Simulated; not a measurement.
## PtSe in the zincblende structure

Method: PBE with spin–orbit coupling; two-component spinors; PAW, 420 eV, Γ-centred 10×10×10 mesh, 0.05 eV Gaussian smearing. The datasets are the program's generated set soft_2.

```
Pt Se
1.0
     0.00000    2.84827    2.84827
     2.84827    0.00000    2.84827
     2.84827    2.84827    0.00000
Pt Se
1 1
Cartesian
  0.0000 0.0000 0.0000
  1.4241 1.4241 1.4241
```

This is a trial structure made by placing the elements on a prototype's sites, so it needn't be the stable form.

Starting moments: Pt 2.0 μB on each such atom, all parallel. Spin axis [001] (Cartesian).

The pressure at this geometry is 0.1 GPa.

Task: Which orbitals carry the states at the Fermi level, and how many states are there?

Result: Within 0.1 eV of it: Pt 5d 52 %, Se 4p 42 % (shares among the projected shells; no valence p shell of Pt is among them). The density of states at the Fermi level is about 1.9 states/eV per cell, averaged over 0.3 eV.

Density of states (tetrahedra, averaged over 0.3 eV; states/eV per cell of 2 atoms; energy in eV from the Fermi level; projections on Löwdin-orthogonalised atomic orbitals, summed over sites):

| E | total | Pt 5d | Se 4p | Pt 6s | Se 4s | Pt 5s |
| --- | --- | --- | --- | --- | --- | --- |
| -6.70 | 0.01 | 0.00 | 0.00 | 0.00 | 0.00 | 0.00 |
| -6.40 | 1.01 | 0.26 | 0.56 | 0.18 | 0.00 | 0.00 |
| -6.10 | 4.19 | 1.01 | 2.39 | 0.70 | 0.04 | 0.01 |
| -5.80 | 1.60 | 0.43 | 0.89 | 0.25 | 0.01 | 0.00 |
| -5.50 | 4.48 | 2.44 | 1.94 | 0.08 | 0.00 | 0.00 |
| -5.20 | 4.34 | 2.15 | 2.09 | 0.07 | 0.00 | 0.00 |
| -4.90 | 3.21 | 1.54 | 1.61 | 0.04 | 0.00 | 0.00 |
| -4.60 | 1.17 | 0.52 | 0.63 | 0.01 | 0.00 | 0.00 |
| -4.30 | 0.00 | 0.00 | 0.00 | 0.00 | 0.00 | 0.00 |
| -4.00 | 0.06 | 0.05 | 0.00 | 0.00 | 0.00 | 0.00 |
| -3.70 | 1.26 | 1.13 | 0.09 | 0.02 | 0.00 | 0.00 |
| -3.40 | 3.84 | 3.47 | 0.23 | 0.05 | 0.04 | 0.00 |
| -3.10 | 1.58 | 1.44 | 0.10 | 0.02 | 0.01 | 0.00 |
| -2.80 | 3.02 | 2.78 | 0.16 | 0.03 | 0.02 | 0.00 |
| -2.50 | 3.67 | 3.43 | 0.15 | 0.04 | 0.01 | 0.00 |
| -2.20 | 1.83 | 1.48 | 0.20 | 0.05 | 0.05 | 0.00 |
| -1.90 | 1.88 | 1.47 | 0.24 | 0.05 | 0.06 | 0.00 |
| -1.60 | 1.53 | 1.06 | 0.33 | 0.04 | 0.05 | 0.00 |
| -1.30 | 1.36 | 0.90 | 0.32 | 0.03 | 0.06 | 0.00 |
| -1.00 | 1.61 | 1.02 | 0.43 | 0.03 | 0.06 | 0.00 |
| -0.70 | 1.71 | 0.99 | 0.56 | 0.04 | 0.06 | 0.00 |
| -0.40 | 1.76 | 0.94 | 0.65 | 0.04 | 0.05 | 0.00 |
| -0.10 | 1.86 | 0.95 | 0.74 | 0.05 | 0.05 | 0.00 |
| 0.20 | 1.84 | 0.87 | 0.78 | 0.05 | 0.05 | 0.00 |
| 0.50 | 1.64 | 0.72 | 0.72 | 0.07 | 0.04 | 0.00 |
| 0.80 | 1.04 | 0.46 | 0.50 | 0.02 | 0.01 | 0.00 |
| 1.10 | 0.72 | 0.31 | 0.36 | 0.02 | 0.01 | 0.00 |
| 1.40 | 0.54 | 0.22 | 0.27 | 0.01 | 0.01 | 0.00 |
| 1.70 | 0.36 | 0.14 | 0.19 | 0.01 | 0.00 | 0.00 |
| 2.00 | 0.20 | 0.08 | 0.11 | 0.01 | 0.00 | 0.00 |
| 2.30 | 0.11 | 0.03 | 0.05 | 0.02 | 0.00 | 0.00 |
| 2.60 | 0.21 | 0.02 | 0.07 | 0.08 | 0.02 | 0.00 |
| 2.90 | 0.39 | 0.02 | 0.10 | 0.19 | 0.04 | 0.00 |
| 3.20 | 0.55 | 0.02 | 0.13 | 0.28 | 0.05 | 0.00 |
| 3.50 | 0.58 | 0.02 | 0.13 | 0.30 | 0.04 | 0.00 |
| 3.80 | 0.63 | 0.02 | 0.14 | 0.32 | 0.04 | 0.00 |
| 4.10 | 0.73 | 0.02 | 0.15 | 0.35 | 0.04 | 0.00 |
| 4.40 | 0.89 | 0.02 | 0.15 | 0.36 | 0.03 | 0.00 |
| 4.70 | 1.14 | 0.03 | 0.17 | 0.37 | 0.03 | 0.00 |
| 5.00 | 1.13 | 0.03 | 0.21 | 0.35 | 0.02 | 0.01 |
| 5.30 | 1.05 | 0.03 | 0.23 | 0.33 | 0.01 | 0.01 |
| 5.60 | 1.05 | 0.02 | 0.17 | 0.22 | 0.00 | 0.00 |
| 5.90 | 1.14 | 0.02 | 0.12 | 0.13 | 0.00 | 0.00 |

Timing: of two timed runs behind this (inputs of 2 atoms), the shorter took 25 s of wall time and the longer 76 s, on 2 threads of Arm Neoverse V2. For example: PBE single point with spin-orbit coupling, 76 s. Launch command: `dft run input.yaml --threads 2 --pin off --max-ram 2662MiB --backend cpu --events-out ev --progress --plain --runs-dir out`. The hosts were shared, and the program was a development build.
